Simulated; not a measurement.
Level of theory: DFT PBE, scalar-relativistic, plane waves, PAW. All cells share a 420 eV cutoff and Γ-centred k meshes spaced at most about 0.3 Å⁻¹ (about 0.25 or finer for metals, 2π included). No spin polarisation.

The zero of energy is the elements' standard structures at the same level (F₂ as a molecule); no fitted shifts are applied.

All energies are static (0 K, no zero-point motion). Only the structures computed here compete, so a lower one can exist. Spin–orbit coupling, which can matter for Bi, is left out.

A search for Bi3F gave 5 distinct relaxed structures. Coordination counts Bi atoms around F (those within 1.25 times the shortest such distance or 1.15 times the sum of covalent radii; a plus sign parts nearer from farther groups; the shortest distance is added where it is long for a bond). Cells relaxed within their symmetry can be saddle points.

Question: Which structure of Bi3F came out lowest?

Answer: The one with space group P4/mmm (No. 123), reached from: HgPb3 type (P4/mmm). It has a = 3.759 Å, c = 7.296 Å, 25.8 Å³/atom, no gap on the mesh. Around Bi on a site of symmetry 4mm lie 4 F at 3.09 Å, 1 Bi at 3.17 Å and 4 Bi at 3.36 Å; Bi on a site of symmetry 4/mmm is surrounded by 8 Bi at 3.36 Å, 2 F at 3.65 Å and 4 Bi at 3.76 Å; F has 8 Bi at 3.09 Å, 2 Bi at 3.65 Å and 4 F at 3.76 Å (long contacts). Its energy over the elements is −0.45 eV/atom. A negative formation energy is needed for stability but isn't enough: competing phases decide. An observed structure of this formula, if there is one, may be missing.

```cif
data_structure
_symmetry_space_group_name_H-M 'P4/mmm'
_symmetry_Int_Tables_number 123
_cell_length_a 3.7587
_cell_length_b 3.7587
_cell_length_c 7.2960
_cell_angle_alpha 90.000
_cell_angle_beta 90.000
_cell_angle_gamma 90.000
_cell_volume 103.08
loop_
_atom_site_label
_atom_site_type_symbol
_atom_site_symmetry_multiplicity
_atom_site_Wyckoff_symbol
_atom_site_fract_x
_atom_site_fract_y
_atom_site_fract_z
_atom_site_occupancy
Bi1 Bi 2 h 0.50000 0.50000 0.21723 1
Bi2 Bi 1 b 0.00000 0.00000 0.50000 1
F1 F 1 a 0.00000 0.00000 0.00000 1
```

Question: How much higher is the Fm-3m structure with 26.5 Å³/atom and coordination F 8+6 from 3.3 Å (reached from: anti-BiF3 (D0_3) type (Fm-3m))?

Answer: 38 meV/atom. It has the BiF3 (D0_3) type. It has no gap on its mesh.

Question: How much higher is the P6/mmm structure with 29.8 Å³/atom and coordination F 2 (reached from: Li3N type (P6/mmm))?

Answer: 104 meV/atom. It has no gap on its mesh.

Some structure types and database cells were kept out of the candidates from the start, so a known form may be missing.
